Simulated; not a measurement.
Method: DFT PBE, scalar-relativistic, plane waves, PAW. All cells share a 420 eV cutoff and Γ-centred k meshes spaced at most about 0.3 Å⁻¹ (about 0.25 or finer for metals, 2π included). No spin polarisation in the final relaxations.

Temperature and zero-point effects are left out. All come from trial cells, and lower structures may exist.

Task: These unrelaxed guesses for B4Pd are each relaxed within their symmetry. Order them by the energy at which they end, lowest first.
1.

```
B Pd
1.0
     3.21688    0.00000    0.00000
    -1.60844    2.78590    0.00000
     0.00000    0.00000    5.52460
B Pd
4 1
Direct
  0.00000 0.00000 0.32877
  0.00000 0.00000 0.67123
  0.33333 0.66667 0.61848
  0.33333 0.66667 0.38152
  0.33333 0.66667 0.00000
```

2.

```
B Pd
1.0
     2.97358    0.00000    0.00000
    -1.48679    2.57520    0.00000
     0.00000    0.00000    7.26508
B Pd
4 1
Direct
  0.33333 0.66667 0.27283
  0.33333 0.66667 0.72717
  0.66667 0.33333 0.50000
  0.33333 0.66667 0.50000
  0.00000 0.00000 0.00000
```

3.

```
B Pd
1.0
    -1.84145    1.84145    3.66483
     1.84145   -1.84145    3.66483
     1.84145    1.84145   -3.66483
B Pd
4 1
Cartesian
  0.0000 1.8414 0.0000
  1.8414 0.0000 0.0000
  0.0000 0.0000 1.6690
  0.0000 0.0000 5.6607
  0.0000 0.0000 0.0000
```

4.

```
B Pd
1.0
    -2.65394    2.65394    1.64563
     2.65394   -2.65394    1.64563
     2.65394    2.65394   -1.64563
B Pd
4 1
Cartesian
  1.0616 3.1847 0.0000
  0.5308 1.5924 1.6456
  1.5924 -0.5308 1.6456
  2.1231 1.0616 0.0000
  0.0000 0.0000 0.0000
```

Result: 2 (ends in P-6m2, 0 meV/atom), 1 (ends in P-6m2, 37 meV/atom), 4 (ends in I4/mmm, 0.37 eV/atom), 3 (ends in I4/mmm, 0.94 eV/atom). Even the lowest end lies +0.44 eV/atom against the elements.

Cells relaxed within their symmetry can be saddle points. Some candidate types were left out of the draw beforehand, so a known form may be missing.

Run times: 4 of the runs behind this (PBE cell relaxation; inputs of 5 atoms) took 13 to 35 s of wall time each, on one thread of Intel Xeon 6975P-C (Granite Rapids). Launch command: `dft run input.yaml --threads 1 --pin off --max-ram 2560MiB --backend cpu --events-out ev --progress --plain --runs-dir out`. The hosts were shared with other jobs. The program was a development build.
